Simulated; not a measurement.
All numbers below come from an electronic-structure code, DFT PBE, scalar-relativistic, plane waves, PAW. Several structures of ScAl2N3 were relaxed, and the powder pattern of one of them was computed from 10° to 70° in 2θ (λ = 1.5406 Å; lines under 1 % are left out).

Cu Kα1 powder pattern (kinematic, no thermal factors).
```tsv
2θ (°)	relative intensity
12.10	7
24.34	2
34.53	3
36.72	33
36.87	10
42.70	100
51.41	2
61.88	28
62.08	27
```

Question: Which structure gives it?
A.

```
Sc Al N
1.0
     2.99656    0.00000    0.00000
    -1.49828    2.59510    0.00000
     0.00000    0.00000    7.30744
Sc Al N
1 2 3
Cartesian
  0.0000 0.0000 0.0000
  1.4983 0.8650 4.8264
  0.0000 1.7301 2.4811
  0.0000 1.7301 5.9631
  1.4983 0.8650 1.3444
  0.0000 0.0000 3.6537
```

B.

```
Sc Al N
1.0
     3.21569    0.00000    0.00000
    -1.60785    2.78487    0.00000
     0.00000    0.00000    8.00225
Sc Al N
1 2 3
Direct
  0.00000 0.00000 0.99963
  0.33333 0.66667 0.65857
  0.66667 0.33333 0.34427
  0.33333 0.66667 0.89640
  0.66667 0.33333 0.58328
  0.00000 0.00000 0.26785
```

C.

```
Sc Al N
1.0
     3.25375    0.00000    0.00000
    -1.62688    2.81783    0.00000
     0.00000    0.00000   15.58434
Sc Al N
2 4 6
Cartesian
  1.6269 0.9393 7.7568
  0.0000 1.8786 15.5490
  1.6269 0.9393 2.6808
  1.6269 0.9393 12.9122
  0.0000 1.8786 5.1201
  0.0000 1.8786 10.4730
  1.6269 0.9393 4.5946
  1.6269 0.9393 9.9195
  1.6269 0.9393 14.8111
  0.0000 1.8786 2.1273
  0.0000 1.8786 7.0190
  0.0000 1.8786 12.3868
```

Answer: A. Its strongest line, at 2θ = 42.70°, has d = λ/(2 sin θ) = 2.116 Å and is the (1 0 2) reflection of the conventional P-3m1 cell with a = 2.997 Å, c = 7.307 Å. The others have their strongest lines at 34.1° (B); 36.2° (C).

The cells needn't be stable.
